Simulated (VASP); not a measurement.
**LaN in VASP: one cell, several levels of theory**

What does VASP give for LaN in the zincblende structure, under -1.1 % biaxial strain in the (111) plane, free along [111], the cell held fixed? Runs: PBE, r2SCAN. The results are then set beside those of the unnamed code for the same cell. This is a trial cell built on a prototype, not taken from a measured structure, and it needn't be the compound's ground state.

Code: VASP 6.6.1. PAW datasets, plane waves. These are computed values for a spin-unpolarised cell that may be hypothetical; none is a measurement.

### 1 The system as given

The cell comes from an earlier relaxation with r2SCAN in another program, then strained, with the atoms relaxed again.

The symmetry is R3m (No. 160, trigonal); conventional cell a = 3.922 Å, c = 9.815 Å, 21.79 Å³ an atom. La has 4 N at 2.41–2.43 Å; N has 4 La at 2.41–2.43 Å.

Coordinates:

```cif
data_structure
_symmetry_space_group_name_H-M 'P 1'
_symmetry_Int_Tables_number 1
_cell_length_a 3.9788
_cell_length_b 3.9788
_cell_length_c 3.9788
_cell_angle_alpha 59.051
_cell_angle_beta 59.051
_cell_angle_gamma 59.051
_cell_volume 43.57
loop_
_atom_site_label
_atom_site_type_symbol
_atom_site_fract_x
_atom_site_fract_y
_atom_site_fract_z
_atom_site_occupancy
La1 La 0.00096 0.00096 0.00096 1
N1 N 0.24904 0.24904 0.24904 1
```

### 2 PBE at this geometry

Input file INCAR:

```
ENCUT = 520.000000
SIGMA = 0.020000
EDIFF = 1.00e-07
GGA = PE
PREC = Accurate
IBRION = -1
ISIF = 2
ISMEAR = -1
NBANDS = 15
NELM = 120
NSW = 0
LASPH = .TRUE.
LCHARG = .FALSE.
LWAVE = .FALSE.
LREAL = .FALSE.
```

Input file KPOINTS:

```
KPOINTS created by Atomic Simulation Environment
0
Gamma
8 8 8
0 0 0
```

Input file KPOINTS_OPT:

```
special points
7
Reciprocal
0.0000000000 0.0000000000 0.0000000000 1
-0.5000000000 -0.5000000000 0.0000000000 1
-0.3750000000 -0.3750000000 0.2500000000 1
-0.3750000000 0.0000000000 0.3750000000 1
0.0000000000 0.0000000000 0.5000000000 1
-0.5000000000 -0.2500000000 0.2500000000 1
0.0000000000 0.5000000000 0.5000000000 1
```

Input file POSCAR:

```
La N
 1.0000000000000000
     0.0403059697000000    2.8132653941000001    2.8132653941000001
     2.8132653941000001    0.0403059697000000    2.8132653941000001
     2.8132653941000001    2.8132653941000001    0.0403059697000000
 La  N
   1   1
Cartesian
  0.0054364648083293  0.0054364648083293  0.0054364648083293
  1.4112727246666712  1.4112727246666712  1.4112727246666712
```

The run uses the recommended PBE PAW datasets (16 valence electrons a neutral cell).

Command:

```bash
$ mpirun -np 1 vasp_std
```

Printed to the terminal (iteration lines stand in OSZICAR):

```text
POSCAR found type information on POSCAR LaN
 POSCAR found :  2 types and       2 ions
 LDA part: xc-table for (Slater+PW92), standard interpolation
 POSCAR, INCAR and KPOINTS ok, starting setup
 FFT: planning ... GRIDC
 FFT: planning ... GRID_SOFT
 FFT: planning ... GRID
 WAVECAR not read
 entering main loop
 Start KPOINTS_OPT (optional k-point list driver)
k-point batch [1-7\7]
```

OSZICAR:

```text
N       E                     dE             d eps       ncg     rms          rms(c)
DAV:   1     0.144307296583E+03    0.14431E+03   -0.59915E+03  2006   0.152E+03
DAV:   2     0.252822355941E+01   -0.14178E+03   -0.12423E+03  2455   0.223E+02
DAV:   3    -0.185889690643E+02   -0.21117E+02   -0.20328E+02  2731   0.119E+02
DAV:   4    -0.193677118239E+02   -0.77874E+00   -0.77337E+00  3391   0.202E+01
DAV:   5    -0.194119975100E+02   -0.44286E-01   -0.44279E-01  2686   0.456E+00    0.107E+01
DAV:   6    -0.160889104759E+02    0.33231E+01   -0.32133E+01  3380   0.316E+01    0.588E+00
DAV:   7    -0.157684936864E+02    0.32042E+00   -0.28192E+00  3509   0.142E+01    0.264E+00
DAV:   8    -0.157593227391E+02    0.91709E-02   -0.34579E-01  3428   0.520E+00    0.872E-01
DAV:   9    -0.157525345053E+02    0.67882E-02   -0.58616E-02  3660   0.185E+00    0.421E-01
DAV:  10    -0.157538185074E+02   -0.12840E-02   -0.51176E-03  3373   0.872E-01    0.813E-02
DAV:  11    -0.157538548751E+02   -0.36368E-04   -0.55199E-04  3523   0.182E-01    0.613E-02
DAV:  12    -0.157539095978E+02   -0.54723E-04   -0.15512E-04  2136   0.712E-02    0.922E-03
DAV:  13    -0.157539168976E+02   -0.72998E-05   -0.16487E-05  2930   0.380E-02    0.976E-03
DAV:  14    -0.157539172049E+02   -0.30724E-06   -0.17730E-06  3462   0.132E-02    0.196E-03
DAV:  15    -0.157539172449E+02   -0.40016E-07   -0.22477E-07  2192   0.307E-03
   1 F= -.15753917E+02 E0= -.15753917E+02  d E =-.296365E-10
       N       E                     dE             ncg
DAV:   1     0.186153833394E+04   -0.28855E+04      218
DAV:   2     0.995755360400E+03   -0.86578E+03      258
DAV:   3     0.881689381811E+03   -0.11407E+03      333
DAV:   4     0.877794549981E+03   -0.38948E+01      341
DAV:   5     0.877395027335E+03   -0.39952E+00      309
DAV:   6     0.877377381727E+03   -0.17646E-01      334
DAV:   7     0.877375525380E+03   -0.18563E-02      324
DAV:   8     0.877375473889E+03   -0.51491E-04      334
DAV:   9     0.877375469126E+03   -0.47635E-05      324
DAV:  10     0.877375468856E+03   -0.27008E-06      286
DAV:  11     0.877375468847E+03   -0.86984E-08      182
```

The lines after F= are the extra pass for the points of KPOINTS_OPT, at fixed density; their E is not a total energy.

Parts of OUTCAR:

```text
k-points           NKPTS =     65   k-points in BZ     NKDIM =     65   number of bands    NBANDS=     15

   NELECT =      16.0000    total number of electrons

   dimension x,y,z NGX =    30 NGY =   30 NGZ =   30
   dimension x,y,z NGXF=    60 NGYF=   60 NGZF=   60

  energy-cutoff  :      520.00
  volume of cell :       43.57
      direct lattice vectors                 reciprocal lattice vectors
     0.040305970  2.813265394  2.813265394    -0.181595265  0.179030278  0.179030278
     2.813265394  0.040305970  2.813265394     0.179030278 -0.181595265  0.179030278
     2.813265394  2.813265394  0.040305970     0.179030278  0.179030278 -0.181595265

 k-points in reciprocal lattice and weights: KPOINTS created by Atomic Simulation Env
   0.00000000  0.00000000  0.00000000       0.002
   0.12500000  0.00000000 -0.00000000       0.012
   0.25000000  0.00000000 -0.00000000       0.012
   0.37500000  0.00000000 -0.00000000       0.012
   0.50000000  0.00000000 -0.00000000       0.006
   0.12500000  0.12500000  0.00000000       0.012
   0.25000000  0.12500000 -0.00000000       0.023
   0.37500000  0.12500000 -0.00000000       0.023
[... 57 more k-points ...]

 E-fermi :   6.5595

 k-point     1 :       0.0000    0.0000    0.0000
  band No.  band energies     occupation
      1     -24.6908      2.00000
      2      -8.0723      2.00000
      3      -8.0480      2.00000
      4      -8.0480      2.00000
      5      -5.4266      2.00000
      6       4.1343      2.00000
      7       4.2254      2.00000
      8       4.2254      2.00000
      9       7.3718      0.00000
     10      10.0107      0.00000
     11      10.0519      0.00000
     12      10.0519      0.00000
     13      10.6375      0.00000
     14      10.6375      0.00000
     15      10.6496      0.00000

 k-point     2 :       0.1250    0.0000   -0.0000
  band No.  band energies     occupation
      1     -24.6691      2.00000
      2      -8.4325      2.00000
      3      -8.0938      2.00000
      4      -8.0770      2.00000
      5      -5.1204      2.00000
      6       4.1762      2.00000
      7       4.2628      2.00000
      8       4.3284      2.00000
      9       7.8642      0.00000
     10       9.9345      0.00000
     11       9.9946      0.00000
     12      10.0084      0.00000
     13      10.5694      0.00000
     14      10.5737      0.00000
     15      10.6415      0.00000

 k-point     3 :       0.2500    0.0000   -0.0000
  band No.  band energies     occupation
      1     -24.6161      2.00000
      2      -9.1227      2.00000
      3      -8.1549      2.00000
      4      -8.1456      2.00000
      5      -4.6454      2.00000
      6       4.4259      2.00000
      7       4.5129      2.00000
      8       4.5532      2.00000
      9       8.6165      0.00000
     10       9.8199      0.00000
     11       9.9099      0.00000
     12       9.9836      0.00000
     13      10.5034      0.00000
     14      10.5037      0.00000
     15      10.6471      0.00000

 k-point     4 :       0.3750    0.0000   -0.0000
  band No.  band energies     occupation
      1     -24.5620      2.00000
      2      -9.6621      2.00000
      3      -8.2142      2.00000
      4      -8.2123      2.00000
      5      -4.3680      2.00000
      6       4.6858      2.00000
      7       4.7351      2.00000
      8       5.1409      2.00000
      9       8.8062      0.00000
     10       9.8504      0.00000
     11       9.9414      0.00000
     12      10.0006      0.00000
     13      10.4998      0.00000
     14      10.5002      0.00000
     15      10.6529      0.00000

 k-point     5 :       0.5000    0.0000   -0.0000
  band No.  band energies     occupation
      1     -24.5393      2.00000
      2      -9.8600      2.00000
      3      -8.2394      2.00000
      4      -8.2384      2.00000
      5      -4.2902      2.00000
      6       4.7552      2.00000
      7       4.7957      2.00000
      8       5.6051      2.00000
      9       8.7670      0.00000
     10       9.8799      0.00000
     11       9.9305      0.00000
     12       9.9836      0.00000
     13      10.5088      0.00000
     14      10.5089      0.00000
     15      10.6553      0.00000

 k-point     6 :       0.1250    0.1250    0.0000
  band No.  band energies     occupation
      1     -24.6626      2.00000
      2      -8.4849      2.00000
      3      -8.1346      2.00000
      4      -8.1172      2.00000
      5      -5.0217      2.00000
      6       3.9754      2.00000
      7       4.4123      2.00000
      8       4.4593      2.00000
      9       8.0100      0.00000
     10       9.5981      0.00000
     11      10.1005      0.00000
     12      10.1232      0.00000
     13      10.4750      0.00000
     14      10.6532      0.00000
     15      10.6620      0.00000

 k-point     7 :       0.2500    0.1250   -0.0000
  band No.  band energies     occupation
      1     -24.6205      2.00000
      2      -9.0006      2.00000
      3      -8.2112      2.00000
      4      -8.1932      2.00000
      5      -4.6166      2.00000
      6       4.0045      2.00000
      7       4.6800      2.00000
      8       4.7317      2.00000
      9       8.6400      0.00000
     10       9.3136      0.00000
     11      10.0904      0.00000
     12      10.1582      0.00000
     13      10.4085      0.00000
     14      10.6029      0.00000
     15      10.6641      0.00000

 k-point     8 :       0.3750    0.1250   -0.0000
  band No.  band energies     occupation
      1     -24.5667      2.00000
      2      -9.5277      2.00000
      3      -8.3077      2.00000
      4      -8.2704      2.00000
      5      -4.2839      2.00000
      6       4.3703      2.00000
      7       4.9104      2.00000
      8       5.0925      2.00000
      9       8.8457      0.00000
     10       9.5303      0.00000
     11      10.0313      0.00000
     12      10.1423      0.00000
     13      10.4330      0.00000
     14      10.5483      0.00000
     15      10.6687      0.00000

[... the tables of k-points 9 to 65 left out ...]

  Total        0.3028778      0.3028778      0.3028778     -0.1238367     -0.1238367     -0.1238367
  in kB       11.1365397     11.1365397     11.1365397     -4.5533615     -4.5533615     -4.5533615
  external PRESSURE =      11.1365397 kB  Pullay stress =       0.0000000 kB

 POSITION                                       TOTAL-FORCE (eV/Angst)
 -----------------------------------------------------------------------------------
      0.00544      0.00544      0.00544        -0.004257     -0.004257     -0.004257
      1.41127      1.41127      1.41127         0.004257      0.004257      0.004257
 -----------------------------------------------------------------------------------
    total drift:                                0.000751      0.000751      0.000751

  FREE ENERGIE OF THE ION-ELECTRON SYSTEM (eV)
  ---------------------------------------------------
  free  energy   TOTEN  =       -15.7539172449 eV

  energy  without entropy=      -15.7539172449  energy(sigma->0) =      -15.75391724
```

Hardware: 1 MPI rank of Intel Xeon 6975P-C, shared host.

The levels at the points of KPOINTS_OPT are read from vasprun.xml.

Levels at the named points, in eV from the top of band v (v: the last filled band by count, c: the next):

| point | v−1 | v | c | c+1 |
| --- | --- | --- | --- | --- |
| Γ | -1.95 | -1.95 | 1.20 | 3.84 |
| X | -0.02 | 0.00 | 2.27 | 3.35 |
| U | -0.46 | -0.30 | 2.11 | 3.50 |
| K | -0.47 | -0.29 | 2.12 | 3.53 |
| L | -1.38 | -0.57 | 2.59 | 3.71 |
| W | -1.19 | -0.25 | 2.37 | 3.35 |

Gap with PBE: 1.20 eV, valence top at X, conduction bottom at Γ. Least direct gap: 2.27 eV. The pressure is 1.11 GPa; the forces vanish within 0.01 eV/Å.

(Continued in part 2 of 2.)

Wall time of the runs with 2 atoms in the input: PBE single point, 27 s; r2SCAN single point, 1.7 min. They ran on one MPI rank of Intel Xeon 6975P-C. The times give a sense of scale, and aren't a controlled comparison. The machines were shared with other jobs.
